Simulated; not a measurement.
An added N started as a split pair with a Pb atom in rocksalt PbS, 65 atoms, charge 0

All numbers come from an electronic-structure code (PAW, plane waves, no spin–orbit coupling) at the single k point (¼, ¼, ¼) without its symmetry partners. The atoms were relaxed with PBEsol in a fixed cell; other functionals are single points on those atoms unless said otherwise. The valence top and gap of the host come from its small cell on a dense mesh, with the band extrema sought between the mesh points, lined up by the mean potential, PBEsol gap 0.19 eV, HSE06 gap 0.71 eV.

Relaxed structure:

```xyz
65
Lattice="11.8000 0.0000 0.0000 0.0000 11.8000 0.0000 0.0000 0.0000 11.8000" Properties=species:S:1:pos:R:3 pbc="T T T"
S     2.9048    0.0095   11.7969
S     2.9084    0.0055    5.8973
S     2.8935    5.9090   11.7885
S     2.9700    5.9123    5.8809
S     8.8054    0.0122    0.0041
S     8.8007   11.6685    5.8968
S     8.7869    5.9159    0.0714
S     9.1831    5.5522    6.2919
S    11.7603    2.9495    0.0292
S    11.7999    2.8750    5.9303
S    11.7575    8.8442    0.0021
S    11.7987    8.7792    5.8960
S     5.8619    2.9709   11.7868
S     5.9046    3.0222    5.8812
S     5.8521    8.8672   11.7821
S     5.8539    8.9347    5.8767
S    11.7522    0.0089    2.9529
S    11.7656   11.7632    8.8553
S    11.6812    5.9136    3.0361
S     0.0179    5.8597    8.9027
S     5.8484    0.0351    2.9394
S     5.8631    0.0095    8.8437
S     5.7733    5.9400    2.8710
S     5.9517    5.9153    8.7771
S     2.8959    2.9704    2.9507
S     2.9404    2.9494    8.8501
S     2.8878    8.8662    2.9442
S     2.9092    8.8450    8.8488
S     8.7905    3.0268    2.9911
S     8.8419    2.8772    8.8882
S     8.7828    8.9405    2.9533
S     8.8028    8.7842    8.8993
Pb   11.7525   11.7969    0.0031
Pb   11.7537   11.7614    5.9025
Pb   11.7702    5.8963    0.0347
Pb    0.1649    5.9115    5.9190
Pb    5.8555    0.0176   11.7856
Pb    5.8735    0.0070    5.8929
Pb    5.8296    5.9161   11.7719
Pb    5.8729    5.9336    5.8023
Pb    2.9024    2.9430   11.7925
Pb    2.9282    2.9356    5.8988
Pb    2.8963    8.8700   11.7904
Pb    2.9085    8.8708    5.8939
Pb    8.8067    2.9368    0.0196
Pb    8.8202    2.7631    5.9085
Pb    8.8008    8.8759    0.0034
Pb    8.7430    8.7174    5.8371
Pb    2.8926    0.0163    2.9490
Pb    2.9102   11.7990    8.8437
Pb    2.8753    5.9146    2.9252
Pb    2.9389    5.8956    8.8634
Pb    8.7997    0.0096    2.9661
Pb    8.8105   11.7651    8.8474
Pb    8.7104    5.9359    2.9683
Pb    8.8181    5.9263    9.0681
Pb   11.7346    2.9626    2.9815
Pb   11.7666    2.9199    8.8588
Pb   11.7344    8.8580    2.9569
Pb   11.7469    8.8157    8.8427
Pb    5.8444    2.9773    2.9358
Pb    5.8924    2.9647    8.8269
Pb    5.8288    8.8979    2.9270
Pb    5.8604    8.8620    8.8287
N     8.1733    6.3639    5.2673
```

Chemical potentials μ are those of reference phases of the elements at zero temperature by the same functional (the usual solids, diamond for C, grey Sn, and the molecules H2, N2, O2, F2, Cl2, Br2 and S8).

```tsv
functional	E(defect) − E(host) − Σ nμ + q·E_VBM (eV)	monopole (eV)	alignment (eV)	formation energy at E_F = VBM (eV)	moment (μB)	wall time, shared host
PBEsol	2.85	0.00	0.00	2.85	1.0	20 s on NVIDIA GB200 (relaxation)
HSE06	3.47	0.00	0.00	3.47	1.0	68 s on NVIDIA GB200
```

HSE06 one-electron levels near the gap (the ten most localised at most), from the host's valence top:

```tsv
level (eV)	spin	filling	atoms sharing it	element of the atom with most weight
0.54	down	0.00	8.6	N
```

All elements are taken at their own reference at once; growth conditions shift these energies, within the limits that competing phases set.

One k point and a cell of this size can leave errors of several tenths of an eV in such numbers.
